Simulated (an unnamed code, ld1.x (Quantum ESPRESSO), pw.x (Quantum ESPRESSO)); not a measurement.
What a changed setting does to a pw.x run (bcc Mg)

Potential: ultrasoft, ld1.x (Quantum ESPRESSO) 7.5, LDA (PW92); core [He], reference 2s2 2p6 3s2 3p0; waves: 2s (bound): rcut 1.00, rcutus 1.05 bohr; 3s (bound): rcut 1.00, rcutus 1.05 bohr; 2p (bound): rcut 1.40, rcutus 1.60 bohr; 3p (bound, empty): rcut 1.40, rcutus 1.60 bohr; 3d channel at -0.05 Ry: rcut 0.90, rcutus 1.15 bohr; 3d channel at 1.85 Ry: rcut 0.90, rcutus 1.15 bohr; local part: all-electron potential smoothed inside 0.85 bohr (lloc = -2); core correction: none; augmentation: PSQ, inside the norm-conserving radii.

The reference run (k-mesh 13³, cutoffs 100/800 Ry, Fermi–Dirac 0.01 Ry, mixing_beta 0.4, conv_thr 1e-9, no spin) gives 0.71 GPa at 21.577 Å³/atom, where all-electron LAPW gives 0.17 GPa. This run, with its own iteration cap, changes smearing to box, a wrong or extreme entry chosen on purpose.

```
&control
  calculation='scf', prefix='x', pseudo_dir='./', outdir='./tmp', tstress=.true., disk_io='none'
/
&system
  ibrav=0, nat=1, ntyp=1, ecutwfc=100, ecutrho=800, nbnd=12,
  occupations='smearing', smearing='box', degauss=0.01
/
&electrons
  conv_thr=1e-09, mixing_beta=0.4, electron_maxstep=70
/
ATOMIC_SPECIES
Mg 1.0 Mg.UPF
CELL_PARAMETERS angstrom
  -1.75378771 1.75378771 1.75378771
  1.75378771 -1.75378771 1.75378771
  1.75378771 1.75378771 -1.75378771
ATOMIC_POSITIONS crystal
Mg 0.0000 0.0000 0.0000
K_POINTS automatic
13 13 13 0 0 0
```

```bash
pw.x < Mg.scf.in > Mg.scf.out
```

Task: How does the run end?

Result: It stops with "set_occupations: smearing box unknown".

```
Error in routine  set_occupations (1):
      smearing box unknown
```

The run took about 0.5 s on one core of a shared host (AMD EPYC 9R45 96-Core Processor, 96 threads, 376 GiB, load 53).
